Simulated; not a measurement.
# ThTe (CsCl type): how the settings move a single-point run

How sensitive is a single-point run of ThTe (CsCl type) to its settings? A reference run comes first, then four runs with altered input.

Method: reference: DFT PBE, spin-orbit coupling, plane waves, PAW.

2 further runs of the same task are left out: 2 that didn't finish.

## Step 1: The structure to begin with

Symmetry: Pm-3m, No. 221, cubic system. Conventional cell: a = 3.853 Å, b = 3.853 Å, c = 3.853 Å, α = 90.00°, β = 90.00°, γ = 90.00°. Th (site symmetry m-3m) is surrounded by 8 Te at 3.34 Å. Te (site symmetry m-3m) is surrounded by 8 Th at 3.34 Å.

Coordinates:

```xyz
2
Lattice="3.8527 0.0000 0.0000 0.0000 3.8527 0.0000 0.0000 0.0000 3.8527" Properties=species:S:1:pos:R:3 pbc="T T T"
Th    0.0000    0.0000    0.0000
Te    1.9263    1.9263    1.9263
```

## Step 2: Reference

input.yaml reads:

```yaml
crystal:
  lattice:
    - [3.8526815493, 0.0, 0.0]
    - [0.0, 3.8526815493, 0.0]
    - [0.0, 0.0, 3.8526815493]
  atoms:
    - { symbol: Th, position: [0.0, 0.0, 0.0] }
    - { symbol: Te, position: [0.5, 0.5, 0.5] }
basis:
  ecutwfc: 420
  ecutrho_ratio: 4
kpoints:
  mp_grid: { grid: [10, 10, 10] }
hamiltonian:
  xc: pbe
scf:
  occupations: { method: gaussian, width: 0.05 }
output:
  forces: true
  stress: true
  eigenvalues: true
  populations: true
  hubbard: { sites: [{ species: Th, l: f }] }
magnetization:
  noncollinear: true
  spin_orbit: true
```

Command:

```
dft run input.yaml --threads 4 --pin off --max-ram 8192MiB --backend cpu --events-out ev --progress --plain --runs-dir out
```

The main lines of its log:

```text
[...]
Basis set: ecut = 420 eV, 1141 PW (Γ), exchange–correlation on 54×54×54 points (8 copies of the dense FFT grid, shifted against one another)
[...]
Magnetic group: BNS 221.93 (UNI 1595), of the structure as read, at distance tolerance 3.9e-5 Å
k-points: 56 of 1000
[...]
SCF iter   1: F=—  HF=-20292.453757 eV  |F-HF|=—  |Δ(HF+E_count)|=         —  Δρ=3.84e-2  dr2=1.99e0  dr2_m=0.00e0 (ungated)  ethr=3.10e-3  |M|=0.00e0 ∫|m|=0.00e0 μB  |m|>n=0.0e0 m-floor=0.0e0 τ_xc=0.0e0  β_m=0.30  ⟨swp⟩=6.0  Hψ=5483  notcnv=0
preconditioner: auto → Kerker (q_TF=auto, 2.422 Å⁻¹)  [metal: Δε(μ)=0.027 eV  Ē_g=8.778 eV  σ=0.050 eV  W_gap=0.30  n_scr=18 (ndim 8)  ℏωp=18.4 eV  f_vac=0.000  D(μ)=0.88/eV (n_scr^D=6)]
[...]
SCF iter   2: F=—  HF=-20292.127873 eV  |F-HF|=—  |Δ(HF+E_count)|=   3.26e-1  Δρ=2.81e-2  dr2=1.01e0  dr2_m=0.00e0 (ungated)  ethr=3.10e-3  |M|=0.00e0 ∫|m|=0.00e0 μB  |m|>n=0.0e0 m-floor=0.0e0 τ_xc=0.0e0  β_m=0.63  ⟨swp⟩=2.7  Hψ=1589  notcnv=0  defer=130
[...]
SCF iter   6: F=—  HF=-20291.796611 eV  |F-HF|=—  |Δ(HF+E_count)|=   9.07e-7  Δρ=4.58e-5  dr2=1.16e-6  dr2_m=0.00e0 (ungated)  ethr=1.71e-7  |M|=0.00e0 ∫|m|=0.00e0 μB  |m|>n=0.0e0 m-floor=0.0e0 τ_xc=0.0e0  β_m=0.97  ⟨swp⟩=2.1  Hψ=1373  notcnv=0  defer=156
SCF iter   7: F=-20291.796611 eV  HF=-20291.796611 eV  |F-HF|=8.35e-9  |Δ(HF+E_count)|=   1.08e-7  Δρ=7.72e-6  dr2=3.30e-8  dr2_m=0.00e0 (ungated)  ethr=3.57e-10  |M|=0.00e0 ∫|m|=0.00e0 μB  |m|>n=0.0e0 m-floor=0.0e0 τ_xc=0.0e0  ⟨swp⟩=15.7  Hψ=6152  notcnv=0
[...]
SCF converged after 7 iterations
Magnetization: |M| = 0.0000 μB,  M = (+0.0000, +0.0000, +0.0000) μB
[...]
Free energy (F): -20291.796611 eV
[...]
E sigma→0 (E₀):  -20291.795839 eV
[...]
Fermi energy:    15.348013 eV
[...]
  P = ⅓ Tr σ = -0.1054 GPa (-1.054 kbar)
[...]
```

It took 6.1 s on 4 threads of Intel Xeon Platinum 8488C (Sapphire Rapids), shared host; peak memory 0.75 GiB.

## Step 3: Changed: occupations.method cold, occupations.width 0.15, dr2_threshold 1.0e-06

Edit input.yaml of step 2 so:

```diff
@@ -16,3 +16,4 @@
 scf:
-  occupations: { method: gaussian, width: 0.05 }
+  occupations: { method: cold, width: 0.15 }
+  convergence: { dr2_threshold: 1.0e-06 }
 output:
@@ -20,5 +21,6 @@
   stress: true
-  eigenvalues: true
-  populations: true
-  hubbard: { sites: [{ species: Th, l: f }] }
+  write_density: true
+  write_potential: true
+  elf: true
+  volumetric_format: npy
 magnetization:
```

Command:

```
dft run input.yaml --threads 4 --pin off --max-ram 8192MiB --backend cpu --events-out ev --progress --plain --runs-dir out
```

Standard output, shortened:

```text
Warning: scf.convergence.dr2_threshold = 1e-6 eV is looser than this run's default, which is 1e-7 eV or tighter. The error in the forces grows as the threshold's square root, so leave the key out unless less accurate forces are enough
Warning: output.stress: scf.convergence.dr2_threshold = 1e-6 eV is looser than the 2e-10 eV advised for a printed stress (1e-10 eV for each atom of the cell: 2). What an SCF threshold leaves in a stress goes as its square root, and in the free energy as the threshold itself, and one [...]
Warning: RAYON_NUM_THREADS=4 ignored (pool sized by the plan → 4); use --threads N
[...]
Pseudopotentials: kind: paw_fr
Pseudopotential: Th, paw_fr, valence charge 12, recommended cutoff 420 eV (normal), Th.paw#standard-fr
Pseudopotential: Te, paw_fr, valence charge 16, recommended cutoff 420 eV (normal), Te.paw#standard-fr
Functional definition: PBE
[...]
non-collinear run that drives no moment, with spin-orbit: no starting moment large enough to seed its density (crystal.atoms[].spin), no starting occupations that ask for one, no magnetisation constraint and no magnetic field, so the semilocal B_xc is pinned to zero
Crystal: 2 atoms, lattice volume = 57.186 Å³
Basis set: ecut = 420 eV, 1141 PW (Γ), exchange–correlation on 54×54×54 points (8 copies of the dense FFT grid, shifted against one another)
Bands: 36, of which v1, the nominal top of the filled ones, is band 28 counted from 1 (27 counted from 0)
Symmetry: 48 space group operations + 48 with time reversal
Magnetic group: BNS 221.93 (UNI 1595), of the structure as read, at distance tolerance 3.9e-5 Å
k-points: 56 of 1000
Projection manifold: j_resolved (fully-relativistic pseudo-atomic orbitals)
[...]
spin=Noncollinear: Kerker preconditioning applied to the charge; magnetization (m_x, m_y, m_z) channels mix plain (no charge-response kernel on spin).
[...]
SCF iter   7: F=-20291.795821 eV  HF=-20291.795821 eV  |F-HF|=8.65e-9  |Δ(HF+E_count)|=   9.15e-8  S|Δr|=    0.00e0  Δρ=7.67e-6  dr2=3.29e-8  dr2_m=0.00e0 (ungated)  ethr=3.57e-9  |M|=0.00e0 ∫|m|=0.00e0 μB  |m|>n=0.0e0 m-floor=0.0e0 τ_xc=0.0e0  ⟨swp⟩=20.6  Hψ=9436  notcnv=0
[...]
SCF converged after 7 iterations
Stability not checked: this state was not tested for a lower state beside it, because cold or Methfessel-Paxton smearing, or corrected tetrahedra, fill the levels in a way that the test cannot read (fill_not_monotonic; see scf.lower_state_search)
Magnetization: |M| = 0.0000 μB,  M = (+0.0000, +0.0000, +0.0000) μB
Absolute magnetization: 0.0000 μB (∫|m|)
  site 0: m = (+0.0000, +0.0000, +0.0000) μB, |m| = 0.0000 μB  (R = 1.38 Å)
  site 1: m = (+0.0000, +0.0000, +0.0000) μB, |m| = 0.0000 μB  (R = 1.38 Å)
Free energy (F): -20291.795821 eV
[...]
E sigma→0 (E₀):  -20291.796294 eV
Entropy (-TS):   0.001418 eV (0.709 meV/atom)
Fermi energy:    15.346707 eV
Step filling:    the computed levels leave a gap of 0.0270 eV = 0.2 smearing widths at the electron count; against every level under it full and every level over it empty, smearing changes F+E_penalty+E_count by +0.044 meV and its σ→0 estimate by -0.428 meV
[...]
--- Forces (eV/Å), atoms counted from 1 ---
  atom   1  Th     0.00000000    -0.00000000     0.00000000
  atom   2  Te    -0.00000000     0.00000000     0.00000000
[...]
--- Stress (GPa, compression-positive) ---
       -0.097337       0.000000       0.000000
        0.000000      -0.097337       0.000000
        0.000000       0.000000      -0.097337
  P = ⅓ Tr σ = -0.0973 GPa (-0.973 kbar)
--- Band table (eV; the first three rows and the last of 56) ---
[...]
```

Wall time 6.4 s (4 threads of Intel Xeon Platinum 8488C (Sapphire Rapids), shared host); peak memory 0.74 GiB.

Changing the smearing and convergence setting leaves the energy as it was (-0.2 meV/atom).

## Step 4: Variant: xc lda, mixing.algorithm anderson, mixing.beta 0.5, mixing.ndim 8

Edit input.yaml of step 2 so:

```diff
@@ -14,5 +14,6 @@
 hamiltonian:
-  xc: pbe
+  xc: lda
 scf:
   occupations: { method: gaussian, width: 0.05 }
+  mixing: { algorithm: anderson, beta: 0.5, ndim: 8 }
 output:
@@ -20,5 +21,6 @@
   stress: true
-  eigenvalues: true
-  populations: true
-  hubbard: { sites: [{ species: Th, l: f }] }
+  write_density: true
+  write_potential: true
+  elf: true
+  volumetric_format: npy
 magnetization:
```

Command:

```
dft run input.yaml --threads 4 --pin off --max-ram 8192MiB --backend cpu --events-out ev --progress --plain --runs-dir out
```

Standard output, shortened:

```text
Warning: RAYON_NUM_THREADS=4 ignored (pool sized by the plan → 4); use --threads N
[...]
[... 3 set-up lines as earlier in the session ...]
Functional definition: SPW92
[...]
non-collinear run that drives no moment, with spin-orbit: no starting moment large enough to seed its density (crystal.atoms[].spin), no starting occupations that ask for one, no magnetisation constraint and no magnetic field, so the semilocal B_xc is pinned to zero
Crystal: 2 atoms, lattice volume = 57.186 Å³
Basis set: ecut = 420 eV, 1141 PW (Γ)
Bands: 36, of which v1, the nominal top of the filled ones, is band 28 counted from 1 (27 counted from 0)
[... 1 set-up line as earlier in the session ...]
[...]
Stability not checked: this state was not tested for a lower state beside it, because the mixer in use, unlike msr1, does not test its closes by its own steps (another_mixer; see scf.mixing.algorithm and scf.lower_state_search)
Magnetization: |M| = 0.0000 μB,  M = (+0.0000, +0.0000, +0.0000) μB
Absolute magnetization: 0.0000 μB (∫|m|)
  site 0: m = (+0.0000, +0.0000, +0.0000) μB, |m| = 0.0000 μB  (R = 1.38 Å)
  site 1: m = (+0.0000, +0.0000, +0.0000) μB, |m| = 0.0000 μB  (R = 1.38 Å)
Free energy (F): -19774.359570 eV
[...]
E sigma→0 (E₀):  -19774.358694 eV
Entropy (-TS):   -0.001752 eV (-0.876 meV/atom)
Fermi energy:    15.072127 eV
[...]
--- Forces (eV/Å), atoms counted from 1 ---
  atom   1  Th     0.00000000    -0.00000000     0.00000000
  atom   2  Te    -0.00000000     0.00000000    -0.00000000
[...]
--- Stress (GPa, compression-positive) ---
       -5.111647       0.000000      -0.000000
        0.000000      -5.111647       0.000000
        0.000000       0.000000      -5.111647
  P = ⅓ Tr σ = -5.1116 GPa (-51.116 kbar)
--- Band table (eV; the first three rows and the last of 56) ---
[...]
```

Wall time 9.4 s (4 threads of Intel Xeon Platinum 8488C (Sapphire Rapids), shared host); peak memory 0.76 GiB.

After a change of functional the difference of the totals has no physical meaning; the pressure goes from -0.1 to -5.1 GPa. At this fixed cell a lower pressure means that this functional prefers a smaller volume than the reference.

## Step 5: Variant: dispersion d3bj, preconditioner local_kerker

Edit input.yaml of step 2 so:

```diff
@@ -15,4 +15,6 @@
   xc: pbe
+  dispersion: d3bj
 scf:
   occupations: { method: gaussian, width: 0.05 }
+  mixing: { preconditioner: local_kerker }
 output:
@@ -20,5 +22,6 @@
   stress: true
-  eigenvalues: true
-  populations: true
-  hubbard: { sites: [{ species: Th, l: f }] }
+  write_density: true
+  write_potential: true
+  elf: true
+  volumetric_format: npy
 magnetization:
```

Command:

```
dft run input.yaml --threads 4 --pin off --max-ram 8192MiB --backend cpu --events-out ev --progress --plain --runs-dir out
```

Standard output, shortened:

```text
Warning: RAYON_NUM_THREADS=4 ignored (pool sized by the plan → 4); use --threads N
[...]
[... 4 set-up lines as earlier in the session ...]
[...]
non-collinear run that drives no moment, with spin-orbit: no starting moment large enough to seed its density (crystal.atoms[].spin), no starting occupations that ask for one, no magnetisation constraint and no magnetic field, so the semilocal B_xc is pinned to zero
Crystal: 2 atoms, lattice volume = 57.186 Å³
Basis set: ecut = 420 eV, 1141 PW (Γ), exchange–correlation on 54×54×54 points (8 copies of the dense FFT grid, shifted against one another)
Bands: 36, of which v1, the nominal top of the filled ones, is band 28 counted from 1 (27 counted from 0)
[...]
SCF converged after 7 iterations
Magnetization: |M| = 0.0000 μB,  M = (+0.0000, +0.0000, +0.0000) μB
Absolute magnetization: 0.0000 μB (∫|m|)
  site 0: m = (+0.0000, +0.0000, +0.0000) μB, |m| = 0.0000 μB  (R = 1.38 Å)
  site 1: m = (+0.0000, +0.0000, +0.0000) μB, |m| = 0.0000 μB  (R = 1.38 Å)
Free energy (F): -20292.903053 eV
[...]
E sigma→0 (E₀):  -20292.902282 eV
Entropy (-TS):   -0.001543 eV (-0.772 meV/atom)
Fermi energy:    15.348047 eV
[...]
--- Forces (eV/Å), atoms counted from 1 ---
  atom   1  Th     0.00000000    -0.00000000     0.00000000
  atom   2  Te    -0.00000000    -0.00000000     0.00000000
[...]
--- Stress (GPa, compression-positive) ---
       -3.234067       0.000000       0.000000
       -0.000000      -3.234067      -0.000000
        0.000000       0.000000      -3.234067
  P = ⅓ Tr σ = -3.2341 GPa (-32.341 kbar)
--- Band table (eV; the first three rows and the last of 56) ---
[...]
```

It took 7.3 s on 4 threads of Intel Xeon Platinum 8488C (Sapphire Rapids), shared host; peak memory 0.74 GiB.

The energy moves by -553.2 meV/atom, nearly all of it the dispersion term itself (-553.2 meV/atom); that offset belongs to the model and is no gain or loss of stability; the pressure goes from -0.1 to -3.2 GPa.

## Step 6: Changing settings: mp_grid.grid [3, 3, 3], occupations.method fermi_dirac, occupations.width 0.001, eigensolver.kind davidson

input.yaml reads:

```yaml
crystal:
  lattice:
    - [3.8526815493, 0.0, 0.0]
    - [0.0, 3.8526815493, 0.0]
    - [0.0, 0.0, 3.8526815493]
  atoms:
    - { symbol: Th, position: [0.0, 0.0, 0.0] }
    - { symbol: Te, position: [0.5, 0.5, 0.5] }
basis:
  ecutwfc: 420
  ecutrho_ratio: 4
kpoints:
  mp_grid: { grid: [3, 3, 3] }
hamiltonian:
  xc: pbe
scf:
  occupations: { method: fermi_dirac, width: 0.001 }
  eigensolver: { kind: davidson }
output:
  forces: true
  stress: true
magnetization:
  noncollinear: true
  spin_orbit: true
```

Command:

```
dft run input.yaml --threads 4 --pin off --max-ram 8192MiB --backend cpu --events-out ev --progress --plain --runs-dir out
```

Standard output, shortened:

```text
Warning: RAYON_NUM_THREADS=4 ignored (pool sized by the plan → 4); use --threads N
[...]
[... 4 set-up lines as earlier in the session ...]
[...]
non-collinear run that drives no moment, with spin-orbit: no starting moment large enough to seed its density (crystal.atoms[].spin), no starting occupations that ask for one, no magnetisation constraint and no magnetic field, so the semilocal B_xc is pinned to zero
Crystal: 2 atoms, lattice volume = 57.186 Å³
Basis set: ecut = 420 eV, 1141 PW (Γ), exchange–correlation on 54×54×54 points (8 copies of the dense FFT grid, shifted against one another)
Bands: 36, of which v1, the nominal top of the filled ones, is band 28 counted from 1 (27 counted from 0)
[...]
SCF iter  10: F=-20291.591676 eV  HF=-20291.591676 eV  |F-HF|=1.44e-8  |Δ(HF+E_count)|=   4.49e-8  Δρ=4.23e-6  dr2=1.49e-8  dr2_m=0.00e0 (ungated)  ethr=4.58e-10  |M|=0.00e0 ∫|m|=0.00e0 μB  |m|>n=0.0e0 m-floor=0.0e0 τ_xc=0.0e0  ⟨swp⟩=4.2  Hψ=312  notcnv=0  defer=2
[...]
SCF converged after 10 iterations
Magnetization: |M| = 0.0000 μB,  M = (+0.0000, +0.0000, +0.0000) μB
Absolute magnetization: 0.0000 μB (∫|m|)
  site 0: m = (+0.0000, +0.0000, +0.0000) μB, |m| = 0.0000 μB  (R = 1.38 Å)
  site 1: m = (+0.0000, +0.0000, +0.0000) μB, |m| = 0.0000 μB  (R = 1.38 Å)
Free energy (F): -20291.591676 eV
[...]
E sigma→0 (E₀):  -20291.591564 eV
Entropy (-TS):   -0.000223 eV (-0.112 meV/atom)
Fermi energy:    15.501857 eV
[...]
--- Forces (eV/Å), atoms counted from 1 ---
  atom   1  Th     0.00000000     0.00000000    -0.00000000
  atom   2  Te     0.00000000     0.00000000     0.00000000
[...]
--- Stress (GPa, compression-positive) ---
        1.245761       0.000000      -0.000000
       -0.000000       1.245761       0.000000
       -0.000000       0.000000       1.245761
  P = ⅓ Tr σ = 1.2458 GPa (12.458 kbar)
```

Run time: 1.8 s. Hardware: 4 threads of Intel Xeon Platinum 8488C (Sapphire Rapids), shared host; peak memory 0.53 GiB.

Changing the k-point mesh, smearing and solver moves the energy by +102.1 meV/atom (σ→0 values), and the pressure goes from -0.1 to 1.2 GPa. More than one kind of setting changed, and this run alone doesn't tell their shares apart. Cost: 10 SCF cycles against 7, 1.8 s against 6.1 s. The variant is not converged in its settings.

## Step 7: All runs together

```
                                                                                                          run     ending                                     energy change  pressure (GPa)  gap (eV)  force (eV/Å)  cycles   time
                                                                                                    reference  converged                                                 0            -0.1      0.00          0.00       7  6.1 s
                                    1: occupations.method cold, occupations.width 0.15, dr2_threshold 1.0e-06  converged                               -0.2 meV/atom (σ→0)            -0.1      0.00          0.00       7  6.4 s
                                         2: xc lda, mixing.algorithm anderson, mixing.beta 0.5, mixing.ndim 8  converged                                    not comparable            -5.1      0.00          0.00       9  9.4 s
                                                              3: dispersion d3bj, preconditioner local_kerker  converged  -553.2 meV/atom (offset of the dispersion model)            -3.2      0.00          0.00       7  7.3 s
4: mp_grid.grid [3, 3, 3], occupations.method fermi_dirac, occupations.width 0.001, eigensolver.kind davidson  converged                             +102.1 meV/atom (σ→0)             1.2      0.00          0.00      10  1.8 s
```

Times don't compare one to one where runs were asked for different outputs or read a saved state (see the inputs); cycles may leave out searches for a lower state.

Residual by cycle in the longest SCF loop of each run; runs are numbered as in the table. The quantity is the density residual dr2, in eV.

```
cycle  reference   run 1    run 2   run 3    run 4
    1       1.99    1.99     1.92    1.99     1.72
    2       1.01    1.01    0.489   0.943    0.787
    3     0.0244  0.0243   0.0214  0.0149   0.0496
    4     6.7e-4  6.7e-4  0.00105  3.1e-4  0.00561
    5     4.8e-5  4.8e-5   1.7e-4  8.3e-6  0.00131
    6     1.2e-6  1.2e-6   1.7e-5  1.2e-7   1.3e-4
    7     3.3e-8  3.3e-8   5.9e-7  7.9e-9   4.0e-5
    8          -       -   2.0e-7       -   5.1e-7
    9          -       -   1.2e-8       -   1.3e-7
   10          -       -        -       -   1.5e-8
```

**Reading.** Of the converged runs whose energies compare with the reference's, «mp_grid.grid [3, 3, 3], occupations.method fermi_dirac, occupations.width 0.001, eigensolver.kind davidson» moves the energy most (+102.1 meV/atom).
